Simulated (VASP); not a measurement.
# Si2Ge in VASP: a series of runs

Runs on Si2Ge. Level: PBE. Tasks: single point.

Everything below comes from runs of VASP 6.6.1. Logs are shortened: lines on timing, memory, paths and dates and some standing lists are left out, and cuts for length are marked.

### Step 1. The cell of the first run

The cell holds a sheet with vacuum, 3 atoms: a = 3.973 Å, b = 3.973 Å, c = 15.000 Å, α = 90.00°, β = 90.00°, γ = 120.00°.

The cell was built by a generator and needn't be a form met in nature.

### Step 2. Single point, PBE (species swapped into a sheet of the MB2-top type)

INCAR

```
SYSTEM = Si2Ge
PREC     = Accurate       ! precision mode
ENCUT    = 520            ! plane-wave cutoff, eV
EDIFF    = 1E-7           ! SCF threshold, eV
ISMEAR   = 0              ! smearing method
SIGMA    = 0.1            ! smearing width, eV
LREAL    = .False.        ! projectors in reciprocal space
LASPH    = .True.         ! aspherical terms in the spheres
NELM     = 80             ! most SCF steps
ALGO     = Normal         ! electronic algorithm
ISIF     = 2              ! what is computed and relaxed
LWAVE    = .False.        ! write WAVECAR
LCHARG   = .False.        ! write CHGCAR
LDIPOL   = .True.       
IDIPOL   = 3            
DIPOL    = 0.5 0.5 0.492
GGA      = PE             ! functional
NBANDS   = 18             ! bands
```

KPOINTS

```
Automatic mesh
0
Gamma
  6 6 1
  0 0 0
```

POSCAR

```
Si2Ge
1.0
    3.9731665400      0.0000000000      0.0000000000
   -1.9865832700      3.4408631600      0.0000000000
    0.0000000000      0.0000000000     15.0000000000
Si Ge
2 1
Direct
    0.3333333300      0.6666666700      0.4749327000
    0.6666666700      0.3333333300      0.4749327000
    0.0000000000      0.0000000000      0.5250673000
```

Potentials or basis: VASP PAW PBE potentials, release 64 (Si, Ge_d).

The run is started by

```bash
$ cat potpaw_PBE.64/Si/POTCAR potpaw_PBE.64/Ge_d/POTCAR > POTCAR
$ mpirun -np 1 vasp_std > vasp.out
```

OUTCAR:

```text
SYSTEM = Si2Ge
   PREC = Accurate
   ENCUT = 520
   EDIFF = 1E-7
   ISMEAR = 0
   LREAL = .False.
   LASPH = .True.
   NELM = 80
   ISIF = 2
   GGA = PE

 ion  position               nearest neighbor table
   1  0.333  0.667  0.475-   2 2.29   2 2.29   2 2.29   3 2.41   3 2.41   3 2.41
   2  0.667  0.333  0.475-   1 2.29   1 2.29   1 2.29   3 2.41   3 2.41   3 2.41
   3  0.000  0.000  0.525-   1 2.41   2 2.41   2 2.41   1 2.41   2 2.41   1 2.41

  LATTYP: Found a hexagonal cell.
 ALAT       =     3.9731665400
 C/A-ratio  =     3.7753262666

  Lattice vectors:

 A1 = (   3.9731665400,   0.0000000000,   0.0000000000)
 A2 = (  -1.9865832700,   3.4408631600,   0.0000000000)
 A3 = (   0.0000000000,   0.0000000000,  15.0000000000)

Analysis of symmetry for initial positions (statically):
=====================================================================
 Subroutine PRICEL returns:
 Original cell was already a primitive cell.

 Routine SETGRP: Setting up the symmetry group for a
 hexagonal supercell.

 Subroutine GETGRP returns: Found 12 space group operations
 (whereof 12 operations were pure point group operations)
 out of a pool of 24 trial point group operations.

The static configuration has the point symmetry C_6v.

Analysis of symmetry for dynamics (positions and initial velocities):
=====================================================================
 Subroutine PRICEL returns:
 Original cell was already a primitive cell.

 Routine SETGRP: Setting up the symmetry group for a
 hexagonal supercell.

 Subroutine GETGRP returns: Found 12 space group operations
 (whereof 12 operations were pure point group operations)
 out of a pool of 24 trial point group operations.

The dynamic configuration has the point symmetry C_6v.

 Subroutine INISYM returns: Found 12 space group operations
 (whereof 12 operations are pure point group operations),
 and found     1 'primitive' translations

----------------------------------------------------------------------------------------

                                     Primitive cell

  volume of cell :     205.0668

  direct lattice vectors                    reciprocal lattice vectors
     3.973166540  0.000000000  0.000000000     0.251688418  0.145312376  0.000000000
    -1.986583270  3.440863160  0.000000000     0.000000000  0.290624751  0.000000000
     0.000000000  0.000000000 15.000000000     0.000000000  0.000000000  0.066666667

  length of vectors
     3.973166540  3.973166543 15.000000000     0.290624751  0.290624751  0.066666667

  position of ions in fractional coordinates (direct lattice)
     0.333333330  0.666666670  0.474932700
     0.666666670  0.333333330  0.474932700
     0.000000000  0.000000000  0.525067300

  ion indices of the primitive-cell ions
   primitive index   ion index
                 1           1
                 2           2
                 3           3

----------------------------------------------------------------------------------------

 KPOINTS: Automatic mesh

Automatic generation of k-mesh.
 Grid dimensions read from file:
 generate k-points for:    6    6    1

 Generating k-lattice:

  Cartesian coordinates                     Fractional coordinates (reciprocal lattice)
     0.041948070  0.024218729  0.000000000     0.166666667  0.000000000  0.000000000
     0.000000000  0.048437459  0.000000000     0.000000000  0.166666667  0.000000000
     0.000000000  0.000000000  0.066666667     0.000000000  0.000000000  1.000000000

  Length of vectors
     0.048437459  0.048437459  0.066666667

  Shift w.r.t. Gamma in fractional coordinates (k-lattice)
     0.000000000  0.000000000  0.000000000

 Subroutine IBZKPT returns following result:
 ===========================================

 Found      7 irreducible k-points:

 Following reciprocal coordinates:
            Coordinates               Weight
  0.000000  0.000000  0.000000      1.000000
  0.166667  0.000000  0.000000      6.000000
  0.333333  0.000000  0.000000      6.000000
  0.500000  0.000000  0.000000      3.000000
  0.166667  0.166667  0.000000      6.000000
  0.333333  0.166667  0.000000     12.000000
  0.333333  0.333333  0.000000      2.000000
   k-points           NKPTS =      7   k-points in BZ     NKDIM =      7   number of bands    NBANDS=     18
   number of dos      NEDOS =    301   number of ions     NIONS =      3
   total plane-waves  NPLWV = 100800
   dimension x,y,z NGX =    30 NGY =   30 NGZ =  112
   dimension x,y,z NGXF=    60 NGYF=   60 NGZF=  224
   ions per type =               2   1
   NGX,Y,Z   is equivalent  to a cutoff of  12.55, 12.55, 12.41 a.u.
   NGXF,Y,Z  is equivalent  to a cutoff of  25.11, 25.11, 24.83 a.u.
 SYSTEM =  Si2Ge
   PREC   = accura    normal or accurate (medium, high low for compatibility)
   ISTART =      0    job   : 0-new  1-cont  2-samecut
   ICHARG =      2    charge: 1-file 2-atom 10-const
   ISPIN  =      1    spin polarized calculation?
   LNONCOLLINEAR =      F non collinear calculations
   LSORBIT =      F    spin-orbit coupling
   LASPH  =      T    aspherical Exc in radial PAW
   ENCUT  =  520.0 eV  38.22 Ry    6.18 a.u.   7.39  7.39 27.89*2*pi/ulx,y,z
   NELM   =     80;   NELMIN=  2; NELMDL= -5     # of ELM steps
   EDIFF  = 0.1E-06   stopping-criterion for ELM
   LREAL  =      F    real-space projection
   EDIFFG = 0.1E-05   stopping-criterion for IOM
   NSW    =      0    number of steps for IOM
   IBRION =     -1    ionic relax: 0-MD 1-quasi-New 2-CG
   NFREE  =      0    steps in history (QN), initial steepest desc. (CG)
   ISIF   =      2    stress and relaxation
   ISYM   =      2    0-nonsym 1-usesym 2-fastsym
   POTIM  = 0.5000    time-step for ionic-motion
   TEBEG  =    0.0;   TEEND  =   0.0 temperature during run
   PSTRESS=    0.0 pullay stress
   NELECT =      22.0000    total number of electrons
   NUPDOWN=      -1.0000    fix difference up-down
   EMIN   =  10.00;   EMAX   =-10.00  energy-range for DOS
   EFERMI =   0.00;   METHOD = LEGACY
   ISMEAR =     0;   SIGMA  =   0.10  broadening in eV -4-tet -1-fermi 0-gaus
   EFERMI_NEDOS =   21; number of points for ismear=-14 and -15
   IALGO  =     38    algorithm
   IMIX   =      4    mixing-type and parameters
     AMIX     =   0.40;   BMIX     =  1.00
     AMIX_MAG =   1.60;   BMIX_MAG =  1.00
  volume/ion in A,a.u.               =      68.36       461.29
  Fermi-wavevector in a.u.,A,eV,Ry     =   0.777888  1.469996  8.233025  0.605110
  Thomas-Fermi vector in A             =   1.880670
   LORBIT       =      0    0 simple, 1 ext, 2 COOP (PROOUT), +10 PAW based schemes
   GGA     = PE    functional components
   LHFCALC =     F    Hartree Fock is set to
   AEXX    =    0.0000 exact exchange contribution
   IVDW    =     0    specifies the selected vdW correction
   LEPSILON=     F    determine dielectric tensor
   LRPA    =     F    only Hartree local field effects (RPA)
 non-spin polarized calculation
 Gauss-broadening in eV      SIGMA  =   0.10
  energy-cutoff  :      520.00
  volume of cell :      205.07
 maximum number of plane-waves:      5569
 NGX is ok and might be reduce to    30
   NGX = 15   NGY = 15   NGZ = 55

 number of electron      22.0000023 magnetization

 dipolmoment           0.000000      0.000000     -0.008225 electrons x Angstroem

 Free energy of the ion-electron system (eV)
  ---------------------------------------------------
  ext. energy  EPLUGINS =         0.00000000
  ---------------------------------------------------
  free energy    TOTEN  =       -11.82960764 eV

  energy without entropy =      -11.82749246  energy(sigma->0) =      -11.82855005

 E-fermi :  -1.2137     XC(G=0):  -3.4052

 val. band max:       -1.3569644924   @ k =   0.3333   0.0000   0.0000
 cond. band min:      -1.1275255629   @ k =   0.0000   0.0000   0.0000
 fundamental gap:      0.2294389296
 Fermi energy:        -1.2136748664

 k-point     1 :       0.0000    0.0000    0.0000
  band No.  band energies     occupation
      1     -25.8150      2.00000
      2     -25.7976      2.00000
      3     -25.7976      2.00000
      4     -25.7962      2.00000
      5     -25.7962      2.00000
      6     -15.2914      2.00000
      7      -6.9062      2.00000
      8      -4.0156      2.00000
      9      -4.0156      2.00000
     10      -3.8015      2.00000
     11      -3.8015      2.00000
     12      -1.1275      0.22310
     13      -1.0631      0.03323
     14      -0.5437      0.00000
     15       2.6363      0.00000
     16       2.8678      0.00000
     17       4.1055      0.00000
     18       4.4348      0.00000

 k-point     2 :       0.1667    0.0000    0.0000
  band No.  band energies     occupation
      1     -25.8129      2.00000
      2     -25.7987      2.00000
      3     -25.7968      2.00000
      4     -25.7967      2.00000
      5     -25.7941      2.00000
      6     -14.9497      2.00000
      7      -7.2059      2.00000
      8      -6.2618      2.00000
      9      -5.5422      2.00000
     10      -3.9261      2.00000
     11      -1.6908      2.00000
     12      -0.4620      0.00000
     13       0.4371      0.00000
     14       1.4053      0.00000
     15       2.1846      0.00000
     16       2.9777      0.00000
     17       3.1065      0.00000
     18       4.0132      0.00000

 k-point     3 :       0.3333    0.0000    0.0000
  band No.  band energies     occupation
      1     -25.8102      2.00000
      2     -25.8009      2.00000
      3     -25.7972      2.00000
      4     -25.7965      2.00000
      5     -25.7879      2.00000
      6     -13.9290      2.00000
      7      -9.8799      2.00000
      8      -6.5352      2.00000
      9      -5.9197      2.00000
     10      -4.3750      2.00000
     11      -1.3570      1.95728
     12       0.7554      0.00000
     13       0.8628      0.00000
     14       2.8043      0.00000
     15       3.3519      0.00000
     16       3.8482      0.00000
     17       4.0409      0.00000
     18       4.5596      0.00000

 k-point     4 :       0.5000    0.0000    0.0000
  band No.  band energies     occupation
      1     -25.8096      2.00000
      2     -25.8021      2.00000
      3     -25.7974      2.00000
      4     -25.7956      2.00000
      5     -25.7848      2.00000
      6     -12.4297      2.00000
      7     -12.0130      2.00000
      8      -6.8691      2.00000
      9      -5.7688      2.00000
     10      -3.5992      2.00000
     11      -3.0543      2.00000
     12       0.8834      0.00000
     13       2.0763      0.00000
     14       3.4648      0.00000
     15       4.4693      0.00000
     16       5.4394      0.00000
     17       5.6244      0.00000
     18       5.6247      0.00000

 k-point     5 :       0.1667    0.1667    0.0000
  band No.  band energies     occupation
      1     -25.8100      2.00000
      2     -25.7994      2.00000
      3     -25.7993      2.00000
      4     -25.7957      2.00000
      5     -25.7900      2.00000
      6     -14.2682      2.00000
      7      -8.4662      2.00000
      8      -8.0563      2.00000
      9      -5.6491      2.00000
     10      -2.2987      2.00000
     11      -1.9724      2.00000
     12      -0.4969      0.00000
     13       0.5131      0.00000
     14       2.2082      0.00000
     15       3.4939      0.00000
     16       3.6797      0.00000
     17       3.9469      0.00000
     18       4.2307      0.00000

 k-point     6 :       0.3333    0.1667    0.0000
  band No.  band energies     occupation
      1     -25.8075      2.00000
      2     -25.8015      2.00000
      3     -25.7991      2.00000
      4     -25.7946      2.00000
      5     -25.7869      2.00000
      6     -12.9227      2.00000
      7     -10.8672      2.00000
      8      -8.8760      2.00000
      9      -4.5127      2.00000
     10      -2.9893      2.00000
     11      -1.7306      2.00000
     12      -0.7807      0.00000
     13       1.3224      0.00000
     14       2.8909      0.00000
     15       4.1573      0.00000
     16       5.0209      0.00000
     17       5.2755      0.00000
     18       5.4616      0.00000

 k-point     7 :       0.3333    0.3333    0.0000
  band No.  band energies     occupation
      1     -25.8047      2.00000
      2     -25.8009      2.00000
      3     -25.8009      2.00000
      4     -25.7908      2.00000
      5     -25.7908      2.00000
      6     -11.6172      2.00000
      7     -10.9968      2.00000
      8     -10.9968      2.00000
      9      -3.1319      2.00000
     10      -2.6688      2.00000
     11      -2.6688      2.00000
     12       0.5883      0.00000
     13       1.3775      0.00000
     14       1.3775      0.00000
     15       4.0565      0.00000
     16       4.5358      0.00000
     17       4.5358      0.00000
     18       6.7984      0.00000

------------------------ aborting loop because EDIFF is reached ----------------------------------------

 vacuum level on the upper side and lower side of the slab       (xc-potential included)        -0.142        -0.029

  FORCE on cell =-STRESS in cart. coord.  units (eV):
  Direction    XX          YY          ZZ          XY          YZ          ZX
  --------------------------------------------------------------------------------------
  -------------------------------------------------------------------------------------
  Total       10.2170090     10.2170090      1.1093682      0.0000000      0.0000000     -0.0000000
  in kB       79.8249999     79.8250000      8.6674403      0.0000000      0.0000000     -0.0000000
  external PRESSURE =      56.1058134 kB  Pullay stress =       0.0000000 kB

 VOLUME and BASIS-vectors are now :
 -----------------------------------------------------------------------------
  energy-cutoff  :      520.00
  volume of cell :      205.07
      direct lattice vectors                 reciprocal lattice vectors
     3.973166540  0.000000000  0.000000000     0.251688418  0.145312376  0.000000000
    -1.986583270  3.440863160  0.000000000     0.000000000  0.290624751  0.000000000
     0.000000000  0.000000000 15.000000000     0.000000000  0.000000000  0.066666667

 POSITION                                       TOTAL-FORCE (eV/Angst)
 -----------------------------------------------------------------------------------
     -0.00000      2.29391      7.12399         0.000000      0.000000     -0.743453
      1.98658      1.14695      7.12399        -0.000000     -0.000000     -0.743453
      0.00000      0.00000      7.87601         0.000000      0.000000      1.486906
 -----------------------------------------------------------------------------------
    total drift:                                0.000000      0.000000     -0.002922

  FREE ENERGIE OF THE ION-ELECTRON SYSTEM (eV)
  ---------------------------------------------------
  free  energy   TOTEN  =       -11.8296076446 eV

  energy  without entropy=      -11.8274924598  energy(sigma->0) =      -11.82855005

 vacuum level on the upper side and lower side of the slab         2.825         2.959
```

Run time: 42 s. Hardware: 1 thread of Intel Xeon Platinum 8259CL at 2.50GHz (Skylake/Cascade Lake), shared host; peak memory 0.29 GiB.

Results:

| Quantity | Value |
| --- | --- |
| Free energy | -11.8296 eV |
| Largest force | 1.487 eV/Å |
| Band gap on the k mesh | 0.23 eV, indirect (least direct gap 0.95 eV) |

Forces on the atoms (eV/Å):
```
Si   0.000  0.000 -0.743
Si   0.000  0.000 -0.743
Ge   0.000  0.000  1.487
```

### Step 3. Single point, PBE (species swapped into a sheet of the MB2-top type)

INCAR

```
ALGO = Fast
DIPOL = 0.5 0.5 0.492
EDIFF = 1E-6
ENCUT = 520
GGA = PE
IDIPOL = 3
ISIF = 2
ISMEAR = 0
LASPH = T
LCHARG = F
LDIPOL = T
LREAL = F
LWAVE = F
NBANDS = 18
NELM = 80
PREC = Accurate
SIGMA = 0.1
```

KPOINTS

```
k-points
0
Gamma
  6 6 1
```

POSCAR is that of step 2.

Potentials or basis: VASP PAW PBE potentials, release 64 (Si, Ge_d).

The run is started by

```bash
$ cat potpaw_PBE.64/Si/POTCAR potpaw_PBE.64/Ge_d/POTCAR > POTCAR
$ mpirun -np 1 vasp_std > vasp.out
```

Wall time 50 s (1 thread of Intel Xeon Platinum 8259CL at 2.50GHz (Skylake/Cascade Lake), shared host); peak memory 0.3 GiB.

It converged, with:

| Quantity | Value |
| --- | --- |
| Free energy | -11.8296 eV |
| Largest force | 1.487 eV/Å |
| Band gap on the k mesh | 0.23 eV, indirect (least direct gap 0.95 eV) |

Forces in eV/Å, atoms in the order of the input:
```
Si   0.000  0.000 -0.743
Si   0.000  0.000 -0.743
Ge   0.000  0.000  1.487
```

Levels at points of the mesh, in eV from the valence-band top:
```
           k point  band 8  band 9  band 10  band 11  band 12  band 13  band 14  band 15
(0.00, 0.00, 0.00)   -2.66   -2.66    -2.44    -2.44     0.23     0.29     0.81     3.99
(0.50, 0.00, 0.00)   -5.51   -4.41    -2.24    -1.70     2.24     3.43     4.82     5.83
```
